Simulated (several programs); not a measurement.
## What each method gives for SrCl2 (2H monolayer)

A free-standing 2H monolayer of SrCl2, relaxed with r2SCAN in the unnamed code, was computed with several methods. In-plane lattice: a = 4.187 Å, b = 4.187 Å, γ = 120.0°; thickness between the outer nuclei 3.31 Å. Around Sr lie 6 Cl at 2.93 Å; around Cl lie 3 Sr at 2.93 Å. All values are calculated for a non-magnetic cell, which may be hypothetical.

```yaml
crystal:
  lattice:
    - [4.18711, 0.00000, 0.00000]
    - [-2.09356, 3.62615, 0.00000]
    - [0.00000, 0.00000, 31.15339]
  atoms:
    - { symbol: Sr, position: [0.33333, 0.66667, 0.28889] }
    - { symbol: Cl, position: [0.66667, 0.33333, 0.34198] }
    - { symbol: Cl, position: [0.66667, 0.33333, 0.23580] }
```
Two periodic directions, a and b.

Gaps and times are for a single point on this cell. Times are rough, from shared hosts (AMD EPYC 7R13 Processor; Arm Neoverse V1; NVIDIA H100 80GB HBM3), and each method has its own mesh and cell size. PM6 (MOPAC), PM7 (MOPAC), GFN1-xTB (tblite), GFN2-xTB (tblite) treat a cluster of cells at its zone centre, which samples few k points: where these miss a band edge, the gap comes out too large for that reason alone. Gaps from k meshes are read at a limited set of points (mesh, symmetry points, PBE's band edges), so each method's own least gap may be somewhat smaller. xTB and the PM methods were fitted mostly to molecules, and can miss a solid's gap by electronvolts. Minimal bases can be far off for gaps. Times of the plane-wave ladder aren't listed, since it ran on unlike processors and cards. d marks a direct gap, i an indirect one (no mark: not told apart), a dash a value that wasn't computed or didn't pass its checks.

| method | kind | gap (eV) | atoms computed | processor time |
| --- | --- | --- | --- | --- |
| PM6 (MOPAC) | semi-empirical | 10.02 | cluster | – |
| PM7 (MOPAC) | semi-empirical | 10.12 | cluster | – |
| GFN1-xTB (tblite) | tight binding | 4.38 | cluster | – |
| GFN2-xTB (tblite) | tight binding | 2.68 | cluster | – |
| light PBE (260 eV and a coarse mesh) | light plane-wave | 5.03 i | 3 | 5 s |
| PBE+SOC | semilocal | 5.02 i | 3 | – |
| LDA | semilocal | 4.68 i | 3 | – |
| PBE/single zeta (GPAW) | small basis | 4.79 i | 3 | – |
| PBE | semilocal | 5.02 i | 3 | – |
| HSE06 | hybrid | 6.30 i | 3 | – |
| PBE0 | hybrid | 7.04 i | 3 | – |
| r2SCANh | hybrid | 6.20 i | 3 | – |
| Hartree-Fock | exact exchange | 12.85 i | 3 | – |
| r2SCAN | semilocal | 5.45 i | 3 | – |
| HSE06+SOC | hybrid | 6.29 i | 3 | – |

Against HSE06 (6.30 eV) and with closed or daggered gaps left aside, the nearest gap at the points sampled is that of HSE06+SOC (-0.01 eV) and the farthest that of Hartree-Fock (+6.55 eV). HSE06 is only a yardstick of convenience: for gaps this wide it usually falls short of measured ones, so a larger value can be the better one.

Runs without a result: GLLB-SC (GPAW) (single point, out of time).

Only the rows marked +SOC include spin-orbit coupling.
